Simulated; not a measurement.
CuI (zincblende), relaxed with r2SCAN: space group F-43m (No. 216), cubic; a = 6.024 Å in the conventional setting, 27.33 Å³ an atom. Cu is surrounded by 4 I at 2.61 Å; I is surrounded by 4 Cu at 2.61 Å. The primitive cell holds 2 atoms in 54.65 Å³. Calculated for a static, non-magnetic cell.

Computed values: Without spin-orbit coupling PBE's valence top is a threefold level at Γ and the gap is 1.173 eV; with it the level splits into four states above two, Δ₀ = 0.441 eV apart. HSE06 (6×6×6) gives a least gap of 2.67 eV, direct. In PBE's bands the lowest conduction level rises by 0.239 eV from Γ to the point 0.1043 1/Å along Γ–X; the direct gap at Γ is 1.17 eV. r2SCAN's ε∞ is 5.70.

Problem. What is the density?

Solution. The cell holds 1 Cu, 1 I: M = 1×63.546 + 1×126.904 = 190.45 u in V = 54.65 Å³. ρ = 1.66054 × M/V = 1.66054 × 190.45/54.65 = 5.787 g/cm³, for the static r2SCAN lattice.

Problem. If the centre of gravity stays and the conduction band doesn't move, what gap follows with spin-orbit coupling?

Solution. The fourfold level rises by Δ₀/3 = 0.147 eV and the twofold one falls by 2Δ₀/3, so E_g ≈ 1.173 − 0.147 = 1.026 eV. The PBE+SOC run gives 1.014 eV, -0.012 eV from the estimate.

Problem. At what wavelength does absorption set in by HSE06, excitons left aside?

Solution. λ = 1239.84 eV nm/E: 464 nm for the least gap. The direct edge lies in the visible range.

Problem. Estimate the electron mass at Γ from the rise of PBE's conduction level.

Solution. A parabola gives m*/mₑ = (ħ²/2mₑ) k²/ΔE = 3.810 × 0.1043²/0.239 = 0.173. The band flattens away from Γ; with E(1 + E/E_g) = ħ²k²/2m* the mass at the edge is 0.173/(1 + 0.239/1.17) = 0.144 (1/E_g is only a rough value for the bending). It is PBE's mass, and a gap that is too small makes it too light.

Problem. What refractive index and reflectivity at normal incidence follow, below the gap and above the phonons?

Solution. n = √5.70 = 2.387; R = ((n − 1)/(n + 1))² = (1.387/3.387)² = 16.8 % a face.

Only the levels marked +SOC include spin-orbit coupling.

The meshes of the hybrids are coarse, so their gaps aren't converged to the digits shown.

Cost: 6 timed runs behind this (inputs of 2 atoms) took 3 to 84 s of wall time each (median 12 s), on 2 threads of Arm Neoverse V1. Of these: PBE relaxation, 3 s; PBE band structure, 3.6 s; r2SCAN relaxation, 8.9 s; HSE06 single point, 84 s. Launch command: `dft run input.yaml --threads 2 --pin off --max-ram 2211MiB --backend cpu --events-out ev --progress --plain --runs-dir out`. The times give a sense of scale, and aren't a controlled comparison. The hosts were shared, so the times are rough. The program was a development build.
